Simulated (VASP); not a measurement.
# Mg (Fm-3m) in VASP: electric field gradients with PBE

Aim: the electric field gradients of Mg with PBE.

All numbers are computed with VASP 6.6.1; they aren't measurements. Logs are shortened: lines on timing, memory, paths and dates and some standing lists are left out, and cuts for length are marked.

## Step 1: The undisturbed crystal

Symmetry: Fm-3m, No. 225, cubic system. Conventional cell: a = 4.522 Å, b = 4.522 Å, c = 4.522 Å, α = 90.00°, β = 90.00°, γ = 90.00°. Mg (site symmetry m-3m) is surrounded by 12 Mg at 3.20 Å.

This isn't the form of Mg at room conditions, which is hcp.

## Step 2: Electric field gradients, PBE (volume scaled by 0.9405, crystal datasets)

File INCAR:

```
SYSTEM = Mg
PREC = Accurate ; ENCUT = 520
EDIFF = 1E-8 ; ISMEAR = -1
SIGMA = 0.08 ; LREAL = .False.
LASPH = .True. ; NELM = 80
ALGO = Normal ; ISIF = 2
LWAVE = .False. ; LCHARG = .False.
GGA = PE ; LEFG = .True.
NBANDS = 7
```

File KPOINTS:

```
Automatic mesh
0
Gamma
  13 13 13
  0 0 0
```

File POSCAR:

```
Mg
1.0
    0.0000000000      2.2154303148      2.2154303148
    2.2154303148      0.0000000000      2.2154303148
    2.2154303148      2.2154303148      0.0000000000
Mg
1
Direct
    0.0000000000      0.0000000000      0.0000000000
```

Potentials or basis: VASP PAW PBE potentials, release 64 (Mg).

Launch:

```console
cat potpaw_PBE.64/Mg/POTCAR > POTCAR
mpirun -np 1 vasp_std > vasp.out
```

OUTCAR:

```text
SYSTEM = Mg
   PREC = Accurate
   ENCUT = 520
   EDIFF = 1E-8
   ISMEAR = -1
   LREAL = .False.
   LASPH = .True.
   NELM = 80
   ISIF = 2
   GGA = PE

 ion  position               nearest neighbor table
   1  0.000  0.000  0.000-

  LATTYP: Found a face centered cubic cell.
 ALAT       =     4.4308606296

  Lattice vectors:

 A1 = (   0.0000000000,   2.2154303148,   2.2154303148)
 A2 = (   2.2154303148,   0.0000000000,   2.2154303148)
 A3 = (   2.2154303148,   2.2154303148,   0.0000000000)

Analysis of symmetry for initial positions (statically):
=====================================================================
 Subroutine PRICEL returns:
 Original cell was already a primitive cell.

 Routine SETGRP: Setting up the symmetry group for a
 face centered cubic supercell.

 Subroutine GETGRP returns: Found 48 space group operations
 (whereof 48 operations were pure point group operations)
 out of a pool of 48 trial point group operations.

The static configuration has the point symmetry O_h .

Analysis of symmetry for dynamics (positions and initial velocities):
=====================================================================
 Subroutine PRICEL returns:
 Original cell was already a primitive cell.

 Routine SETGRP: Setting up the symmetry group for a
 face centered cubic supercell.

 Subroutine GETGRP returns: Found 48 space group operations
 (whereof 48 operations were pure point group operations)
 out of a pool of 48 trial point group operations.

The dynamic configuration has the point symmetry O_h .

 Subroutine INISYM returns: Found 48 space group operations
 (whereof 48 operations are pure point group operations),
 and found     1 'primitive' translations

----------------------------------------------------------------------------------------

                                     Primitive cell

  volume of cell :      21.7472

  direct lattice vectors                    reciprocal lattice vectors
     0.000000000  2.215430315  2.215430315    -0.225689789  0.225689789  0.225689789
     2.215430315  0.000000000  2.215430315     0.225689789 -0.225689789  0.225689789
[... 117 lines left out ...]
 maximum number of plane-waves:       597
   NGX = 11   NGY = 11   NGZ = 11

 number of electron       2.0000000 magnetization

 Free energy of the ion-electron system (eV)
  ---------------------------------------------------
  ext. energy  EPLUGINS =         0.00000000
  ---------------------------------------------------
  free energy    TOTEN  =        -1.48917445 eV

  energy without entropy =       -1.48042493  energy(sigma->0) =       -1.48479969

 E-fermi :   2.8990     XC(G=0):  -8.6607

 val. band max:        2.8671910702   @ k =  -0.3077   0.3846   0.0769
 cond. band min:       2.9888393773   @ k =   0.4615   0.0769   0.0000
 fundamental gap:      0.1216483071
 Fermi energy:         2.8989841863

 k-point     1 :       0.0000    0.0000    0.0000
  band No.  band energies     occupation
      1      -4.2467      2.00000
      2      15.6100      0.00000
      3      15.6100      0.00000
      4      15.6100      0.00000
      5      17.8343      0.00000
      6      17.8343      0.00000
      7      17.8343      0.00000
[... 221 lines left out ...]
 k-point    24 :       0.4615    0.1538    0.0000
  band No.  band energies     occupation
      1       0.0160      2.00000
      2       3.9477      0.00000
      3      11.0072      0.00000
      4      12.2815      0.00000
      5      13.6877      0.00000
      6      18.8993      0.00000
      7      20.7007      0.00000

 [... further k-points ...]

------------------------ aborting loop because EDIFF is reached ----------------------------------------

  FORCE on cell =-STRESS in cart. coord.  units (eV):
  Direction    XX          YY          ZZ          XY          YZ          ZX
  --------------------------------------------------------------------------------------
  -------------------------------------------------------------------------------------
  Total        0.3193738      0.3193738      0.3193738      0.0000000      0.0000000      0.0000000
  in kB       23.5291166     23.5291166     23.5291166      0.0000000      0.0000000      0.0000000
  external PRESSURE =      23.5291166 kB  Pullay stress =       0.0000000 kB

 VOLUME and BASIS-vectors are now :
 -----------------------------------------------------------------------------
  energy-cutoff  :      520.00
  volume of cell :       21.75
      direct lattice vectors                 reciprocal lattice vectors
     0.000000000  2.215430315  2.215430315    -0.225689789  0.225689789  0.225689789
     2.215430315  0.000000000  2.215430315     0.225689789 -0.225689789  0.225689789
     2.215430315  2.215430315  0.000000000     0.225689789  0.225689789 -0.225689789

 POSITION                                       TOTAL-FORCE (eV/Angst)
 -----------------------------------------------------------------------------------
      0.00000      0.00000      0.00000        -0.000000     -0.000000     -0.000000
 -----------------------------------------------------------------------------------
    total drift:                               -0.000000      0.000000      0.000000

  FREE ENERGIE OF THE ION-ELECTRON SYSTEM (eV)
  ---------------------------------------------------
  free  energy   TOTEN  =        -1.4891744506 eV

  energy  without entropy=       -1.4804249305  energy(sigma->0) =       -1.48479969

 Electric field gradients (V/A^2)
---------------------------------------------------------------------
 ion       V_xx      V_yy      V_zz      V_xy      V_xz      V_yz
---------------------------------------------------------------------
   1       0.000     0.000    -0.000     0.000     0.000     0.000
---------------------------------------------------------------------

 Electric field gradients after diagonalization (V/A^2)
 (convention: |V_zz| > |V_xx| > |V_yy|)
----------------------------------------------------------------------
 ion       V_xx      V_yy      V_zz     asymmetry (V_yy - V_xx)/ V_zz
----------------------------------------------------------------------
   1      -0.000    -0.000     0.000       0.000
----------------------------------------------------------------------

           NMR quadrupolar parameters

 Cq : quadrupolar parameter    Cq=e*Q*V_zz/h
 eta: asymmetry parameters     (V_yy - V_xx)/ V_zz
 Q  : nuclear electric quadrupole moment in mb (millibarn)
----------------------------------------------------------------------
 ion       Cq(MHz)       eta       Q (mb)
----------------------------------------------------------------------
   1       0.000       0.000       1.000
----------------------------------------------------------------------
```

It took 8.3 s on 1 thread of Intel Xeon Platinum 8259CL at 2.50GHz (Skylake/Cascade Lake), shared host; peak memory 0.14 GiB.

What came out:

| Item | Value |
| --- | --- |
| Free energy | -1.4892 eV |
| Pressure | 2.4 GPa |
| Band gap on the k mesh | none (metal or under the smearing width) |

Levels at points of the mesh, in eV from the Fermi level:
| k point | band 1 | band 2 | band 3 | band 4 | band 5 | band 6 |
| --- | --- | --- | --- | --- | --- | --- |
| (0.00, 0.00, 0.00) | -7.15 | 12.71 | 12.71 | 12.71 | 14.94 | 14.94 |

Electric field gradients, principal values (V/Å²):
| atom | Vxx | Vyy | Vzz |
| --- | --- | --- | --- |
| 1 Mg | 0.000 | 0.000 | 0.000 |
